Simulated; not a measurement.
Computed with an electronic-structure code, DFT PBE, scalar-relativistic, plane waves, PAW. The screen uses 420 eV, coarse Γ-centred meshes (up to 0.6 Å⁻¹ on the start cell), Gaussian smearing of 0.2 eV, tolerances of 0.08 eV/Å and 0.8 GPa and 16 steps at most, with the symmetry of each start kept. No spin polarisation. Energies are free energies per atom, good to about 0.1 eV/atom between metallic cells, end volumes are rough, and groups of ends are read at 0.1 Å.

Two unrelaxed guesses for Si2N:

A.

```
Si N
1.0
     3.05000    0.00000    0.00000
    -1.52500    2.64138    0.00000
     0.00000    0.00000   10.00000
Si N
4 2
Cartesian
  0.0000 1.7609 3.2000
  0.0000 1.7609 0.8300
  1.5250 0.8805 6.8000
  1.5250 0.8805 9.1700
  1.5250 0.8805 3.7000
  0.0000 1.7609 6.3000
```

B.

```
Si N
1.0
    -2.10257    2.10257    4.47177
     2.10257   -2.10257    4.47177
     2.10257    2.10257   -4.47177
Si N
4 2
Direct
  0.26500 0.26500 0.00000
  0.01500 0.51500 0.50000
  0.48500 0.98500 0.50000
  0.73500 0.73500 0.00000
  0.50000 0.50000 0.00000
  0.25000 0.75000 0.50000
```

Question: Which is lower as given, and which after relaxing?

Answer: As given, A is lower by 1.00 eV/atom. Relaxed, A is lower by 0.62 eV/atom, so the order holds. A goes from P-3m1 at 13.4 Å³/atom to P-3m1 at 13.3 Å³/atom and gains 0.07 eV/atom. B goes from I4_1/amd at 13.2 Å³/atom to I4_1/amd at 10.8 Å³/atom and gains 0.44 eV/atom. The closest pair in A goes from Si–N at 1.83 Å to Si–N at 1.77 Å. The closest pair in B goes from Si–N at 2.10 Å to Si–N at 2.13 Å. At the end: counting N atoms around Si (those within 1.25 times the shortest such distance or 1.15 times the sum of covalent radii; the shortest distance is added where it is long for a bond; a slash parts the counts of unlike sites), A has Si 3/3 from 3.3 Å and B has Si 3. A holds Si–Si nets (shortest 2.36 Å); B holds Si–Si chains (shortest 2.44 Å).

Weakly bound directions are ill-defined at this level, which has no dispersion term (P-3m1), and this can change margins and order among such cells.

Of two of the runs behind this (PBE cell relaxation; inputs of 6 atoms), the shorter needed 3.4 s of wall time and the longer 6.7 s, on one thread of AMD EPYC 9R45 (Zen 5). Launch command: `dft run input.yaml --threads 1 --pin off --max-ram 2560MiB --backend cpu --events-out ev --progress --plain --runs-dir out`. The hosts were shared, so the times are rough. The program was a development build.
